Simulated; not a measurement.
Au under strain — ¹⁹⁷Au nuclear quadrupole resonance

Cell: a structure deposited in the COD, relaxed with PBE at fixed cell and then changed (z stretched by 3 %, ions relaxed).

```cif
data_structure
_symmetry_space_group_name_H-M 'P 1'
_symmetry_Int_Tables_number 1
_cell_length_a 2.9000
_cell_length_b 2.9000
_cell_length_c 5.0264
_cell_angle_alpha 90.000
_cell_angle_beta 90.000
_cell_angle_gamma 120.000
_cell_volume 36.61
loop_
_atom_site_label
_atom_site_type_symbol
_atom_site_fract_x
_atom_site_fract_y
_atom_site_fract_z
_atom_site_occupancy
Au1 Au 0.33333 0.66667 0.75000 1
Au2 Au 0.66667 0.33333 0.25000 1
```

Atoms are numbered from 1 in the order listed; like atoms form one site, named after its first atom.

Computed with an electronic-structure code: DFT, PBE, plane waves and PAW, scalar-relativistic, 420 eV cutoff, Γ-centred 18×18×10 k-points, Fermi–Dirac smearing 0.05 eV.

¹⁹⁷Au: I = 3/2, Q = 547.0 mb (year-2017 value). Static lattice, zero field.

Question: Predict the zero-field ¹⁹⁷Au lines of each site.

Answer: For I = 3/2 there is one line, ν = (|C_Q|/2)(1 + η²/3)^½.

```csv
site,atoms,V_zz (10²¹ V/m²),C_Q (MHz),η,line frequencies (MHz)
Au,"1, 2",2.11,28.0,0.00,14.0
```

An axis of threefold or higher order runs through Au, so V_zz lies along it and η is zero.

The run finds no gap above 0.1 eV (a metal, or nearly one), so the gradients can move by 10 % or more with the k-mesh. Spin–orbit coupling is left out, which by the program's warning shifts gradients at and beside heavy atoms such as Au by some per cent, and by up to a factor of two.

The relaxation (1 step) took 13 s of wall time (13 s of CPU time) and 0.46 GiB at its peak, on 1 thread of Arm Neoverse V1 (aarch64; 8 cores open to the job, memory cap 3.0 GiB, no GPU), a shared host with a load of 0.5 a core.
